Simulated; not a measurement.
# 3-layer black phosphorene (AB) in a perpendicular field

Wanted: the out-of-plane response of the 3-layer black phosphorene (AB). A positive field points along +c.

Main program and level: unnamed code; plane-wave DFT, PBE-D3(BJ), built-in PAW.

## Step 1: The structure

The cell holds 12 atoms: 12 P. Cell: a = 4.620 Å, b = 3.300 Å, c = 57.220 Å, α = 90.0°, β = 90.0°, γ = 90.0°. Regions: layer 1: black phosphorene, 4 atoms (4 P); layer 2: black phosphorene, 4 atoms (4 P); layer 3: black phosphorene, 4 atoms (4 P). Vacuum lies along c.

## Step 2: Relaxation

The starting cell is a guess, so the in-plane lattice and the atoms are relaxed first, with the slab cut off from its images along the normal.

Contents of input.yaml:

```yaml
crystal:
  lattice:
    - [4.62, 0.0, 0.0]
    - [0.0, 3.3, 0.0]
    - [0.0, 0.0, 57.220000002]
  atoms:
    - { symbol: P, position: [0.09, 0.0, 0.385354771] }
    - { symbol: P, position: [0.41, 0.5, 0.3871024117] }
    - { symbol: P, position: [0.91, 0.0, 0.4245019224] }
    - { symbol: P, position: [0.59, 0.5, 0.4227542817] }
    - { symbol: P, position: [0.09, 0.5, 0.4804264243] }
    - { symbol: P, position: [0.41, 0.0, 0.482174065] }
    - { symbol: P, position: [0.91, 0.5, 0.5195735757] }
    - { symbol: P, position: [0.59, 0.0, 0.517825935] }
    - { symbol: P, position: [0.09, 0.0, 0.5754980776] }
    - { symbol: P, position: [0.41, 0.5, 0.5772457183] }
    - { symbol: P, position: [0.91, 0.0, 0.614645229] }
    - { symbol: P, position: [0.59, 0.5, 0.6128975883] }
  periodic: [true, true, false]
kpoints:
  mp_grid: { grid: [8, 10, 1] }
hamiltonian:
  xc: pbe
  dispersion: d3bj
scf:
  occupations: { method: fermi_dirac, width: 0.05 }
  convergence: { dr2_threshold: 1.0e-09 }
relax:
  f_tol: 0.004
  max_steps: 90
  cell: {}
output:
  write_potential: true
  write_density: true
  volumetric_format: npy
```

Started as:

```sh
$ dft run input.yaml --threads 4 --pin off --max-ram 8192MiB --backend cpu --events-out ev --progress --plain --runs-dir out
```

Numbers of over 12 decimals in the logs are rounded to 6 here.

The log of the run:

```text
Warning: relax.cell: scf.convergence.dr2_threshold = 1e-9 eV is looser than the 2.24494438384e-10 eV advised for a relaxation that steers and ends on the stress (1e-10 eV for each atom of the cell: 12, times the square of relax.cell.stress_2d_tol = 0.05 N/m over 23.1 Å (the atoms' height at the walk's start and 5 Å past either face), 2.163e-2 GPa, over a crystal's default 0.05). What an SCF threshold leaves in a stress goes as its square root, and in the free energy as the threshold itself, and one threshold admits the most on a small cell: [figures from the program's tests cut] Set scf.convergence.dr2_threshold to 2.24494438384e-10 eV or tighter. [rest of the remark cut]
Engine: dft, x86_64-unknown-linux-gnu
Pseudopotentials: kind: paw
Pseudopotential: P, paw, valence charge 5, recommended cutoff 420 eV (normal), P.paw
Functional definition: PBE
  parameter kappa = 0.804
  parameter beta = 0.066725
  exchange = pbe_x(kappa = kappa, mu = beta*pi^2/3)
  correlation = pbe_c(beta = beta)
Crystal: 12 atoms, lattice volume = 872.376 Å³
Basis set: ecut = 420 eV, 17251 PW (Γ), exchange–correlation on 64×48×768 points (8 copies of the dense FFT grid, shifted against one another)
Bands: 42, of which v1, the nominal top of the filled ones, is band 30 counted from 1 (29 counted from 0)
Symmetry: 4 space group operations
Space group: P2/m (ITA 10), of the structure as read, at distance tolerance 9.6e-5 Å
k-points: 30 of 80
Non-local potential: P, projectors of the file, l = 0: 2, l = 1: 2, l = 2: 2
PAW form: soft (Blöchl's): semilocal exchange-correlation on the pseudo side does not see the compensation charge
PAW one-centre angular grid: P, 110 points (default); XC on 64 Gauss nodes
Initial density: superposition of atomic densities (neutral atoms: chi_scale 0, normalization atom), corrected by the library's trained network
Initial wavefunctions: pseudopotential atomic-orbital guess
Functional: x = pbe(κ = 0.804, μ = 0.219515), c = pbe(β = 0.066725)
SCF iter   1: F=—  HF=-9071.348598 eV  |F-HF|=—  |Δ(HF+E_count)|=         —  Δρ=1.38e-3  dr2=1.53e-1  ethr=1.77e-3  ⟨swp⟩=14.4  Hψ=9780  notcnv=0  defer=2
preconditioner: auto → LDOS  [insulator: Δε(μ)=0.129 eV  Ē_g=8.745 eV  σ=0.050 eV  W_gap=0.57  n_scr=68 (ndim 8)  ℏωp=9.7 eV  f_vac=0.697  D(μ)=0.25/eV (n_scr^D=4)  ε∞_Penn≈2.2  β→1.0]
SCF iter   2: F=—  HF=-9071.430788 eV  |F-HF|=—  |Δ(HF+E_count)|=   8.22e-2  Δρ=2.88e-3  dr2=8.56e-1  ethr=2.55e-4  ⟨swp⟩=5.8  Hψ=3708  notcnv=0  defer=90  recentre
SCF iter   3: F=—  HF=-9071.333100 eV  |F-HF|=—  |Δ(HF+E_count)|=   9.77e-2  Δρ=5.42e-4  dr2=2.25e-2  ethr=2.55e-4  ⟨swp⟩=4.6  Hψ=2793  notcnv=0  defer=87
SCF iter   4: F=—  HF=-9071.330444 eV  |F-HF|=—  |Δ(HF+E_count)|=   2.66e-3  Δρ=1.27e-4  dr2=3.03e-4  ethr=3.75e-5  ⟨swp⟩=2.6  Hψ=2107  notcnv=0  defer=81
SCF iter   5: F=—  HF=-9071.330457 eV  |F-HF|=—  |Δ(HF+E_count)|=   1.27e-5  Δρ=4.65e-5  dr2=1.38e-5  ethr=5.05e-7  ⟨swp⟩=3.3  Hψ=2724  notcnv=0  defer=81
SCF iter   6: F=—  HF=-9071.330439 eV  |F-HF|=—  |Δ(HF+E_count)|=   1.77e-5  Δρ=1.60e-5  dr2=2.42e-6  ethr=2.29e-8  ⟨swp⟩=3.1  Hψ=2622  notcnv=0  defer=81
SCF iter   7: F=—  HF=-9071.330612 eV  |F-HF|=—  |Δ(HF+E_count)|=   1.73e-4  Δρ=3.87e-6  dr2=2.60e-7  ethr=4.03e-9  ⟨swp⟩=2.6  Hψ=2302  notcnv=0  defer=82
SCF iter   8: F=—  HF=-9071.330612 eV  |F-HF|=—  |Δ(HF+E_count)|=   3.70e-8  Δρ=1.17e-6  dr2=1.12e-8  ethr=4.34e-10  ⟨swp⟩=3.3  Hψ=2665  notcnv=0  defer=82
SCF iter   9: F=—  HF=-9071.330612 eV  |F-HF|=—  |Δ(HF+E_count)|=   2.20e-8  Δρ=2.55e-7  dr2=1.07e-9  ethr=1.87e-11  ⟨swp⟩=2.8  Hψ=2484  notcnv=0  defer=82
SCF iter  10: F=-9071.330612 eV  HF=-9071.330612 eV  |F-HF|=4.29e-10  |Δ(HF+E_count)|=   1.52e-9  Δρ=1.23e-7  dr2=3.80e-10  ethr=1.67e-12  ⟨swp⟩=11.1  Hψ=9680  notcnv=0
SCF 1 converged in 10 iterations: F = -9071.330612 eV  dr2 = 3.80e-10
  greatest PAW one-centre occupation: 0.815 electrons in one spin orbital (limit 2), on the P atom at site 6 (counted from 0), in its partial waves of l = 0
relax step   1: F+E_penalty+E_count = -9071.33061194 eV  Δ(F+E_penalty+E_count) = +0.000e0 eV  max|allowed force component| = 1.072e0 eV/Å  Δτ_max = 0.0000 Å  P = -3.813 N/m  Ω = 872.376 Å³  fix = [c, alpha, beta]  reactions: c +0.000 N/m; beta +0.000 N/m/rad  (10 SCF iters, accepted)
Crystal: 12 atoms, lattice volume = 842.378 Å³
Basis set: ecut = 420 eV, 16559 PW (Γ), exchange–correlation on 64×48×768 points (8 copies of the dense FFT grid, shifted against one another)
Initial density: handed on by an earlier stage of this run
Initial wavefunctions: those handed on with the density
iter 1 solved again at ethr=4.46e-4 eV; its pass at ethr=3.10e-3 eV (dr2=2.68e-1 eV) is discarded
SCF iter   1: F=—  HF=-9071.669031 eV  |F-HF|=—  |Δ(HF+E_count)|=         —  Δρ=5.88e-3  dr2=2.72e-1  ethr=4.46e-4  ⟨swp⟩=2.9  Hψ=10866  notcnv=0  defer=1
preconditioner: auto → LDOS  [metal: Δε(μ)=0.059 eV  Ē_g=8.860 eV  σ=0.050 eV  W_gap=0.29  n_scr=68 (ndim 8)  ℏωp=9.9 eV  f_vac=0.699  D(μ)=0.39/eV (n_scr^D=4)  β→1.0]
SCF iter   2: F=—  HF=-9071.654199 eV  |F-HF|=—  |Δ(HF+E_count)|=   1.48e-2  Δρ=2.91e-3  dr2=2.07e-1  ethr=4.46e-4  ⟨swp⟩=4.6  Hψ=3246  notcnv=0  defer=5
SCF iter   3: F=—  HF=-9071.608789 eV  |F-HF|=—  |Δ(HF+E_count)|=   4.54e-2  Δρ=1.11e-3  dr2=6.44e-2  ethr=3.45e-4  ⟨swp⟩=4.7  Hψ=3221  notcnv=0  defer=67
SCF iter   4: F=—  HF=-9071.599367 eV  |F-HF|=—  |Δ(HF+E_count)|=   9.42e-3  Δρ=3.32e-4  dr2=4.09e-3  ethr=1.07e-4  ⟨swp⟩=3.1  Hψ=2304  notcnv=0  defer=81
SCF iter   5: F=—  HF=-9071.598888 eV  |F-HF|=—  |Δ(HF+E_count)|=   4.79e-4  Δρ=1.29e-4  dr2=2.62e-4  ethr=6.82e-6  ⟨swp⟩=3.0  Hψ=2413  notcnv=0  defer=81
SCF iter   6: F=—  HF=-9071.598837 eV  |F-HF|=—  |Δ(HF+E_count)|=   5.09e-5  Δρ=4.26e-5  dr2=1.53e-5  ethr=4.36e-7  ⟨swp⟩=3.1  Hψ=2451  notcnv=0  defer=81
SCF iter   7: F=—  HF=-9071.598863 eV  |F-HF|=—  |Δ(HF+E_count)|=   2.62e-5  Δρ=1.31e-5  dr2=2.95e-6  ethr=2.54e-8  ⟨swp⟩=3.2  Hψ=2656  notcnv=0  defer=81
SCF iter   8: F=—  HF=-9071.599035 eV  |F-HF|=—  |Δ(HF+E_count)|=   1.72e-4  Δρ=3.03e-6  dr2=1.06e-7  ethr=4.92e-9  ⟨swp⟩=2.6  Hψ=2160  notcnv=0  defer=83
SCF iter   9: F=—  HF=-9071.599035 eV  |F-HF|=—  |Δ(HF+E_count)|=   8.18e-8  Δρ=8.90e-7  dr2=8.30e-9  ethr=1.77e-10  ⟨swp⟩=3.3  Hψ=2711  notcnv=0  defer=83
SCF iter  10: F=—  HF=-9071.599035 eV  |F-HF|=—  |Δ(HF+E_count)|=   1.28e-8  Δρ=2.99e-7  dr2=1.10e-9  ethr=1.67e-12  ⟨swp⟩=12.0  Hψ=10406  notcnv=0
SCF iter  11: F=-9071.599035 eV  HF=-9071.599035 eV  |F-HF|=3.80e-10  |Δ(HF+E_count)|=   2.56e-9  Δρ=8.56e-8  dr2=6.08e-11  ethr=1.67e-12  ⟨swp⟩=9.9  Hψ=8374  notcnv=0
[...]
relax step   4: F+E_penalty+E_count = -9071.88396153 eV  Δ(F+E_penalty+E_count) = -4.581e-2 eV  max|allowed force component| = 1.350e-1 eV/Å  Δτ_max = 0.0701 Å  P = -0.054 N/m  Ω = 807.898 Å³  energy of the carried Pulay correction = +2.289e-3 eV  fix = [c, alpha, beta]  reactions: c +0.000 N/m; beta +0.000 N/m/rad  (10 SCF iters, accepted)
[...]
relax step   5: F+E_penalty+E_count = -9071.89590683 eV  Δ(F+E_penalty+E_count) = -1.195e-2 eV  max|allowed force component| = 8.287e-2 eV/Å  Δτ_max = 0.0681 Å  P = -0.193 N/m  Ω = 810.900 Å³  energy of the carried Pulay correction = +2.178e-3 eV  fix = [c, alpha, beta]  reactions: c -0.000 N/m; beta +0.000 N/m/rad  (10 SCF iters, accepted)
[...]
relax step   6: F+E_penalty+E_count = -9071.90003519 eV  Δ(F+E_penalty+E_count) = -4.128e-3 eV  max|allowed force component| = 9.412e-3 eV/Å  Δτ_max = 0.0244 Å  P = -0.081 N/m  Ω = 808.265 Å³  energy of the carried Pulay correction = +2.275e-3 eV  fix = [c, alpha, beta]  reactions: c +0.000 N/m; beta +0.000 N/m/rad  (9 SCF iters, accepted)
[...]
relax step   7: F+E_penalty+E_count = -9071.90021787 eV  Δ(F+E_penalty+E_count) = -1.827e-4 eV  max|allowed force component| = 2.270e-3 eV/Å  Δτ_max = 0.0073 Å  P = -0.014 N/m  Ω = 807.489 Å³  energy of the carried Pulay correction = +2.304e-3 eV  fix = [c, alpha, beta]  reactions: c +0.000 N/m; beta +0.000 N/m/rad  (8 SCF iters, accepted)
[...]
relax step   8: F+E_penalty+E_count = -9071.90025298 eV  Δ(F+E_penalty+E_count) = -3.511e-5 eV  max|allowed force component| = 2.668e-3 eV/Å  Δτ_max = 0.0044 Å  P = +0.005 N/m  Ω = 807.066 Å³  energy of the carried Pulay correction = +2.320e-3 eV  fix = [c, alpha, beta]  reactions: c +0.000 N/m; beta -0.000 N/m/rad  (7 SCF iters, accepted)
Basis set: ecut = 420 eV, 15679 PW (Γ), exchange–correlation on 60×48×768 points (8 copies of the dense FFT grid, shifted against one another)
Initial wavefunctions: pseudopotential atomic-orbital guess (no wavefunctions were taken with the density)
iter 1 solved again at ethr=1.57e-7 eV; its pass at ethr=3.10e-3 eV (dr2=9.43e-5 eV) is discarded
SCF iter   1: F=—  HF=-9071.899037 eV  |F-HF|=—  |Δ(HF+E_count)|=         —  Δρ=2.11e-5  dr2=3.17e-7  ethr=1.57e-7  ⟨swp⟩=5.9  Hψ=16354  notcnv=0
preconditioner: auto → LDOS  [metal: Δε(μ)=0.093 eV  Ē_g=8.972 eV  σ=0.050 eV  W_gap=0.38  n_scr=66 (ndim 8)  ℏωp=10.1 eV  f_vac=0.707  D(μ)=0.74/eV (n_scr^D=6)  β→1.0]
SCF iter   2: F=—  HF=-9071.899188 eV  |F-HF|=—  |Δ(HF+E_count)|=   1.51e-4  Δρ=1.02e-6  dr2=1.74e-8  ethr=5.29e-10  ⟨swp⟩=4.0  Hψ=3586  notcnv=0
SCF iter   3: F=—  HF=-9071.899188 eV  |F-HF|=—  |Δ(HF+E_count)|=   9.35e-9  Δρ=1.13e-6  dr2=4.64e-8  ethr=1.67e-12  ⟨swp⟩=20.0  Hψ=13714  notcnv=0
SCF iter   4: F=-9071.899188 eV  HF=-9071.899188 eV  |F-HF|=4.18e-11  |Δ(HF+E_count)|=   6.94e-9  Δρ=1.21e-7  dr2=8.06e-10  ethr=1.67e-12  ⟨swp⟩=10.0  Hψ=10495  notcnv=0
SCF 9 converged in 4 iterations: F = -9071.899188 eV  dr2 = 8.06e-10
relax step   9: F+E_penalty+E_count = -9071.89918814 eV  Δ(F+E_penalty+E_count) = +1.065e-3 eV  max|allowed force component| = 2.771e-3 eV/Å  Δτ_max = 0.0000 Å  P = -0.008 N/m  Ω = 807.066 Å³  fix = [c, alpha, beta]  reactions: c +0.000 N/m; beta +0.000 N/m/rad  stress off target by 2.00e-2 N/m on what of the cell is left free  SCF on the basis re-selected at this cell (its energy is not comparable with the rows above)  (4 SCF iters)
basis re-selected at this cell: Δ(F+E_penalty+E_count) = +1.065e-3 eV, ΔP = -0.013 N/m vs the last step (what re-selecting the basis moved, of the pressure what is left beyond the Pulay correction that the steps carried, after the strain that the cell walked since its last selection, with what the two solves' SCF thresholds leave and, on support functions, any second-order correction that the steps lacked; it is no measure of the basis error at this ecutwfc). The dense FFT grid was sized anew with the basis: this SCF ran on 30×24×384 points, the steps before it on 32×24×384, so part of this shift can come from that change (see relax.cell in the input reference). [rest of the remark cut]
SCF converged after 4 iterations
Free energy (F): -9071.899188 eV
Harris-Foulkes:  -9071.899188 eV  (|F-HF|=4.18e-11)
Internal energy: -9071.893446 eV  (E = F + TS)
E sigma→0 (E₀):  -9071.896317 eV
Entropy (-TS):   -0.005742 eV (-0.479 meV/atom)
Fermi energy:    -4.398610 eV
--- Per-component energies (eV) ---
  E_band       = -672.656002
  E_kinetic    = 843.648133
  E_local      = -215693.188745  (includes V_loc(G=0)·N_el)
  E_nonlocal   = 407.225720
  E_hartree    = 107294.048005
  E_xc         = -736.939536
  E_vxc        = -728.041483  (∫ρ·V_xc dr)
  E_paw        = -6832.014633  (= ΣΔE_a)
  E_vpaw       = -90.388256  (= ΣTr[D̂ρ^β])
  E_aug_tail   = 0.000038  (compensation charges beyond the density's cutoff)
  E_ewald      = 105649.445708
  E_disp       = -4.118136  (pairwise vdW)
  E_smearing   = -0.005742  (= −TS)
  E_closure    = 0.000000  (closes the sum)
  Σ components = -9071.899188   (vs F -9071.899188, Δ=0.00e0)
--- Forces (eV/Å), atoms counted from 1 ---
  atom   1  P     -0.00270512    -0.00000000    -0.00090020
  atom   2  P      0.00277121     0.00000000    -0.00054477
  atom   3  P     -0.00229629     0.00000000     0.00045076
  atom   4  P      0.00171424    -0.00000000     0.00025710
  atom   5  P     -0.00010346    -0.00000000    -0.00019162
  atom   6  P      0.00035353     0.00000000     0.00013291
  atom   7  P      0.00010346     0.00000000     0.00019162
  atom   8  P     -0.00035353    -0.00000000    -0.00013291
  atom   9  P      0.00229629    -0.00000000    -0.00045076
  atom  10  P     -0.00171424     0.00000000    -0.00025710
  atom  11  P      0.00270512     0.00000000     0.00090020
  atom  12  P     -0.00277121    -0.00000000     0.00054477
  max |Σ_I F_I| component: 2.17e-19 eV/Å
--- 2D stress c σ (N/m, compression-positive) ---
       -0.020014      -0.000000      -0.000000
       -0.000000       0.003433      -0.000000
       -0.000000      -0.000000      -0.000000
  P = ½ c Tr σ = -0.0083 N/m
--- Band table (eV; the first three rows and the last of 30) ---
  k-point 0: bands = [... 26 lower, -6.6064, -5.6105, -4.8685, -4.4848, -4.2162, -3.7715, -3.7679, -3.5257, ... 8 higher]
  k-point 1: bands = [... 26 lower, -6.5300, -5.5204, -4.8760, -4.3920, -4.3749, -3.6833, -3.4157, -2.8049, ... 8 higher]
  k-point 2: bands = [... 26 lower, -6.3504, -5.5502, -5.1618, -4.9913, -4.0636, -3.6575, -3.3810, -3.1420, ... 8 higher]
  k-point 29: bands = [... 26 lower, -6.6208, -6.6199, -6.4282, -6.4280, -2.6882, -2.6868, -2.5091, -2.5084, ... 8 higher]
  the weakly bound empty levels are not read free of the cell's end (no_gap_told)
--- Relaxed structure (8 steps of the walk, 8 accepted, 1 SCFs on fresh bases) ---
  F+E_penalty+E_count = -9071.89918814 eV   max|allowed force component| = 2.771e-3 eV/Å   (the final SCF, on the basis selected at the relaxed cell)
  cell:  # Å, volume = 807.0662 Å³
    - [4.261012, 0.0, 0]
    - [0.0, 3.310156, 0.0]
    - [0, 0.0, 57.220000002]
  atoms:
    - { symbol: P, position: [0.077225, 0.0, 0.392163] }
    - { symbol: P, position: [0.424510, 0.5, 0.392167] }
    - { symbol: P, position: [0.925501, 0.0, 0.429813] }
    - { symbol: P, position: [0.576234, 0.5, 0.429819] }
    - { symbol: P, position: [0.075550, 0.5, 0.481136] }
    - { symbol: P, position: [0.424468, 0.0, 0.481135] }
    - { symbol: P, position: [0.924450, 0.5, 0.518864] }
    - { symbol: P, position: [0.575532, 0.0, 0.518865] }
    - { symbol: P, position: [0.074499, 0.0, 0.570187] }
    - { symbol: P, position: [0.423766, 0.5, 0.570181] }
    - { symbol: P, position: [0.922775, 0.0, 0.607837] }
    - { symbol: P, position: [0.575490, 0.5, 0.607833] }
```

Elapsed: 9.2 min, on 4 threads of Intel Xeon at 2.50GHz (Skylake/Cascade Lake), shared host; peak memory 1.9 GiB; 33 min of CPU time.

The steps of the relaxation:

```
step  energy less that of the first step (eV)  largest force component (eV/Å)  volume (Å³)
   1                                   0.0000                          1.0719       872.38
   2                                  -0.2684                          0.4098       842.38
   3                                  -0.5075                          0.1784       831.56
   4                                  -0.5534                          0.1350       807.90
   5                                  -0.5653                          0.0829       810.90
   6                                  -0.5694                          0.0094       808.27
   7                                  -0.5696                          0.0023       807.49
   8                                  -0.5696                          0.0027       807.07
  9*                                  -0.5686                          0.0028       807.07
```

Relaxation steps marked * repeat the geometry before them on a plane-wave basis chosen anew for their cell, so energy and pressure can jump there.

The run keeps the 4 symmetry operations that it works with, so distortions that break them were not tested.

```
cell as run  before  after  change
      a (Å)   4.620  4.261  -7.8 %
      b (Å)   3.300  3.310  +0.3 %
```

The atoms that moved most (Å, along periodic axes as changes of fractional coordinates times the final cell, across vacuum about the mean position):

```
atom      dx     dy      dz  length
  P4  -0.059  0.000   0.404   0.408
 P10   0.059  0.000  -0.404   0.408
 P11   0.054  0.000  -0.390   0.393
  P1  -0.054  0.000   0.390   0.393
  P9  -0.066  0.000  -0.304   0.311
  P3   0.066  0.000   0.304   0.311
 P12  -0.062  0.000  -0.290   0.296
  P2   0.062  0.000   0.290   0.296
```

Numbers from this step:

```
energy at zero smearing : -9071.8963 eV
```

The lattice constant a goes from 4.620 to 4.261 Å.

(Continued in part 2 of 3.)

[Logs are printed without paths, hosts, clocks, repeated set-up lines and the standing remarks that a program may print on its own settings, such as how far it seeks lower states.]

[Hosts, paths, dates, database ids (printed as entryN), source tags and the programs' standing remarks are cut or masked in the printed files.]

[Maps of the electrostatic potential energy from the program leave out the sawtooth potential of an applied field or a dipole correction, so their vacuum need not be flat; planar profiles and work functions include it.]
